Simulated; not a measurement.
Method: DFT PBE, scalar-relativistic, plane waves, PAW. Cutoff 420 eV, Γ-centred meshes of about 0.25 Å⁻¹ or finer for metals and 0.3 Å⁻¹ for insulators (2π included), Gaussian smearing. No spin polarisation.

This relaxed Ca2Al2O3 cell comes from a structure search over trial cells.

```xyz
14
Lattice="-3.7039 3.7039 3.7039 3.7039 -3.7039 3.7039 3.7039 3.7039 -3.7039" Properties=species:S:1:pos:R:3 pbc="T T T"
Ca    1.8481   -1.8481    1.8558
Ca    1.8558    1.8481   -1.8481
Ca   -1.8481    1.8558    1.8481
Ca    1.8481    1.8481    1.8481
Al   -0.0044    3.6996    0.0044
Al    0.0044   -0.0044    3.6996
Al    3.6996    0.0044   -0.0044
Al    0.0044    0.0044    0.0044
O     1.8520    0.1955    3.7039
O     3.5084    3.7039   -1.8520
O     0.1955    3.7039    1.8520
O    -1.8520    3.5084    3.7039
O     3.7039   -1.8520    3.5084
O     3.7039    1.8520    0.1955
```

**Question.** Is this structure dynamically stable?

**Answer.** As far as tested, yes. The phonons at Γ show no imaginary mode. (Phonon run: 6×6×6 k mesh, Gaussian smearing of 0.10 eV.) After random moves of the atoms it relaxes back. Other q points weren't tested. The optical modes at Γ run from 115 to 667 cm⁻¹. Around Ca lie 3 O at 2.48 Å, 3 O at 2.76 Å and 8 Al at 3.19–3.22 Å; Al has 3 O at 1.86 Å and 8 Ca at 3.19–3.22 Å; O is surrounded by 2 Al at 1.86 Å, 2 Ca at 2.48 Å, 2 Ca at 2.76 Å and 4 O at 2.77 Å.

Phonons of metals hang on the k mesh and the smearing.

Wall times, where recorded: PBE cell relaxation (14 atoms), 51 s on one thread; PBE phonon run, 3.5 min on 3 threads. They ran on Intel Xeon 6975P-C (Granite Rapids). Launch command of the longer: `dft run input.yaml --threads 3 --pin off --max-ram 7680MiB --backend cpu --events-out ev --progress --plain --runs-dir out`. Each time covers all that its run computed. The hosts were shared, so the times are rough. The program was a development build.
